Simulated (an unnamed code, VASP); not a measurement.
One calculation of HfC, two programs

Contents of INCAR:

```
SYSTEM = HfC
  PREC = Accurate
  ENCUT = 600
  EDIFF = 1E-7
  ISMEAR = -1
  SIGMA = 0.08
  LREAL = .False.
  LASPH = .True.
  NELM = 60
  ALGO = Normal
  ISIF = 3
  LWAVE = .False.
  LCHARG = .False.
  GGA = PE
  IBRION = 2
  NSW = 60
  EDIFFG = -0.005
```

KPOINTS

```
regular mesh
0
Gamma
  15 15 15
  0 0 0
```

The input POSCAR:

```
HfC
1.0
    0.0000000000      2.1586006647      2.1586006647
    2.1586006647      0.0000000000      2.1586006647
    2.1586006647      2.1586006647      0.0000000000
Hf C
1 1
Direct
    0.0000000000      0.0000000000      0.0000000000
    0.5000000000      0.5000000000      0.5000000000
```

Input for the unnamed code:

```yaml
crystal:
  lattice:
    - [0.0, 2.1586006647, 2.1586006647]
    - [2.1586006647, 0.0, 2.1586006647]
    - [2.1586006647, 2.1586006647, 0.0]
  atoms:
    - { symbol: Hf, position: [0.0, 0.0, 0.0] }
    - { symbol: C, position: [0.5, 0.5, 0.5] }
kpoints:
  mp_grid: { grid: [15, 15, 15] }
scf:
  occupations: { method: fermi_dirac, width: 0.08 }
hamiltonian:
  xc: pbe
  pseudopotentials: { kind: paw }
output:
  forces: true
  stress: true
  write_density: true
  write_potential: true
  elf: true
  volumetric_format: npy
relax:
  f_tol: 0.005
  max_steps: 40
  cell: {}
```

Alike in both runs: task relaxation of cell and atoms; functional PBE; k mesh 15 × 15 × 15; occupations fermi-dirac, width 0.08 eV; no spin polarisation.

|  | VASP | unnamed code |
| --- | --- | --- |
| version | VASP 6.6.1 | unnamed code |
| potentials or method | VASP PAW PBE potentials, release 64 (Hf_pv, C) | PAW with the unnamed code's default frozen-core files, scalar-relativistic |
| plane-wave cutoff (eV) | 600 | 420 |
| valence electrons in the cell | 14 | 30 |

The unnamed code gave:

```
relaxed volume (Å³/atom)                                     : 12.58
relaxed cell length with the largest relative difference (Å) : 3.289
energy change over the relaxation (meV/atom)                 : -530
```

What did VASP give for the same quantities?

Relaxed volume (Å³/atom): 12.54; relaxed cell length with the largest relative difference (Å): 3.286; energy change over the relaxation (meV/atom): -530.

The two sets of potentials don't hold the same shells in valence.

Caveats: the volume moved by over 15 % (VASP). The runs have no spin-orbit coupling, so splittings on Hf are missing.

Run times:

|  | unnamed code | VASP |
| --- | --- | --- |
| wall time | 27 s | not given |
| run on | 1 thread | 1 core |
| processor | Intel Xeon Platinum 8259CL (Skylake/Cascade Lake) | Intel Xeon 6975P-C (Granite Rapids) |
| launch command | `dft run input.yaml --threads 1 --pin off --max-ram 2048MiB --backend cpu --events-out ev --progress --plain --runs-dir out` | `mpirun -np 1 vasp_std > vasp.out` |

Each time is that of a single run on a host shared with other jobs, which can slow it. The unnamed code's time covers its whole relaxation, of 8 steps. The unnamed code was a development build. These times show the scale of the cost.
